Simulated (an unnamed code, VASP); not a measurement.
Given: the input of a run of the unnamed code on InPd.

File input.yaml:

```yaml
crystal:
  lattice:
    - [0.0, 2.74607, 2.74607]
    - [2.74607, 0.0, 2.74607]
    - [2.74607, 2.74607, 0.0]
  atoms:
    - { symbol: In, position: [0.0, 0.0, 0.0] }
    - { symbol: Pd, position: [0.5, 0.5, 0.5] }
hamiltonian:
  xc: blyp
  pseudopotentials: { kind: paw }
kpoints:
  mp_grid: { grid: [8, 8, 8] }
scf:
  occupations: { method: fermi_dirac, width: 0.05 }
output:
  forces: true
  stress: true
  eigenvalues: true
relax:
  f_tol: 0.01
  max_steps: 40
  cell: { stress_tol: 0.05 }
```

Potentials or basis: unnamed-code PAW.

Command:

```bash
$ dft run input.yaml --threads 2 --pin off --max-ram 5632MiB --backend cpu --events-out ev --progress --plain --runs-dir out
```

Task: Set up the same calculation for VASP 6.6.1. Potentials there: VASP PAW PBE potentials, release 64 (In_d, Pd).

Result: As run (the cutoff follows the program's own potentials):

The input INCAR:

```
PREC = Accurate ; ENCUT = 600
EDIFF = 1E-7 ; ISMEAR = -1
SIGMA = 0.05 ; LREAL = F
LASPH = T ; NELM = 80
ALGO = Fast ; ISIF = 3
LWAVE = F ; LCHARG = F
GGA = B5 ; ALDAX = 1.0
AGGAX = 1.0 ; AGGAC = 1.0
ALDAC = 0.0 ; IBRION = 2
NSW = 60 ; EDIFFG = -0.005
```

The input KPOINTS:

```
Automatic mesh
0
Gamma
  8 8 8
```

The input POSCAR:

```
InPd
1.0
    0.0000000000      2.7460700000      2.7460700000
    2.7460700000      0.0000000000      2.7460700000
    2.7460700000      2.7460700000      0.0000000000
In Pd
1 1
Direct
    0.0000000000      0.0000000000      0.0000000000
    0.5000000000      0.5000000000      0.5000000000
```

Potentials or basis: VASP PAW PBE potentials, release 64 (In_d, Pd).

Launch:

```bash
$ cat potpaw_PBE.64/In_d/POTCAR potpaw_PBE.64/Pd/POTCAR > POTCAR
$ mpirun -np 1 vasp_std > vasp.out
```

Both were run:

|  | VASP | unnamed code | unnamed code less VASP |
| --- | --- | --- | --- |
| gap on the k mesh at the Fermi level, each at its own relaxed structure (eV) | none | none | - |
| relaxed volume (Å³/atom) | 22.36 | 22.29 | -0.068 |
| relaxed cell length with the largest relative difference (Å) | 3.984 | 3.980 | -0.0040 |
| energy change over the relaxation (meV/atom) | -28 | -26 | +2.7 |

A gap of «none» marks a metal or a gap that the smearing closes. The two sets of potentials don't hold the same shells in valence.

Caveats: the PAW data sets were made with another functional, which shifts forces and pressure a little (VASP); the plane-wave basis is chosen anew once the cell has moved, so the energies of steps on either side of that aren't comparable (unnamed code); the PAW data sets come from PBE, with cores solved anew for the run's functional, which leaves a small shift of forces and pressure (unnamed code).

Cost of the runs:

- unnamed code: 5 s of wall time on 2 threads of an Arm Neoverse V1, started by `dft run input.yaml --threads 2 --pin off --max-ram 5632MiB --backend cpu --events-out ev --progress --plain --runs-dir out`.

Each run was timed once on a host shared with other jobs, which can slow it. The unnamed code's time covers its whole relaxation, of 5 steps. The unnamed code was a development build.
